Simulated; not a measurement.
## Two states of MnNiO2

```xyz
8
Lattice="2.7223 1.4197 0.0000 4.1861 -1.4197 -5.6194 1.4638 2.8395 -5.6194" Properties=species:S:1:pos:R:3 pbc="T T T"
Ni    0.7319    1.4197   -2.8097
Ni    3.4542    0.0000   -2.8097
Mn    0.0000    0.0000    0.0000
Mn    4.1861    1.4197   -5.6194
O     3.5194    0.0000   -4.8158
O     3.5194    2.8395   -4.8158
O     4.8527    0.0000   -6.4230
O     4.8527    2.8395   -6.4230
```

The numbers come from plane-wave PAW DFT: r2SCAN, with U_eff = 3.27 eV on Mn d, U_eff = 2.08 eV on Ni d (all-electron-ortho-atomic projectors), 500 eV, 7×4×4 Γ-centred k points, fermi-dirac occupations (width 0.1 eV). Nothing was relaxed.

State A: Ni1 up, Ni2 up, Mn3 up, Mn4 up (collinear spin). State B: Ni1 up, Ni2 up, Mn3 down, Mn4 up (collinear spin).

Task: Which state is lower, and how do they differ?

Result: State B is lower by 19.3 meV an atom at zero smearing.

```
state  free energy (meV/atom)  largest moment in a small sphere (μB)  net moment (μB/cell)  gap on mesh (eV)  pressure (GPa)  largest force (eV/Å)
    A                    18.9                                   3.07                  9.57             metal            31.4                  7.96
    B                     0.0                                   3.04                  1.93             metal            30.6                  7.85
```

Origin: a known structure type with other elements, at an estimated volume, so it need not be a known compound. Caveats: another magnetic order, which this cell may not hold, can open a gap; the k mesh is coarse if the cell is a metal; atoms or cell far from equilibrium.

Run times: of two timed runs behind this (inputs of 8 atoms), the shorter needed 4 min of wall time and the longer 6.2 min, on one thread (processor not recorded). The program was a development build.
